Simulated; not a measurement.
In LuN (rock salt type) the Lu atom of the primitive cell, with all its periodic images, is moved by 0.02 Å along x.

```
CELL_PARAMETERS angstrom
0.00000 2.38000 2.38000
2.38000 0.00000 2.38000
2.38000 2.38000 0.00000
ATOMIC_POSITIONS crystal
Lu 0.99580 0.00420 0.00420
N 0.50000 0.50000 0.50000
```

Theory: PBE, all-electron LAPW, point nucleus.

k-mesh 8×8×8 Γ-centred; Fermi–Dirac smearing of 0.1 eV; no spin polarisation; no spin–orbit coupling.

(1) What force results, and what does it mean for the zone-centre vibration?

Results:

(1) The force on it along the displacement is -0.0437 eV/Å, a force constant of 2.19 eV/Å². With the reduced mass of 12.97 u the zone-centre optical mode lies at 214 cm⁻¹ (6.42 THz) in this finite-step estimate.

| atom | Fx (eV/Å) | Fy (eV/Å) | Fz (eV/Å) |
| --- | --- | --- | --- |
| Lu1 | -0.0437 | 0.0000 | 0.0000 |
| N2 | 0.0437 | 0.0000 | 0.0000 |

The k-mesh is modest, so these values aren't fully converged in k.
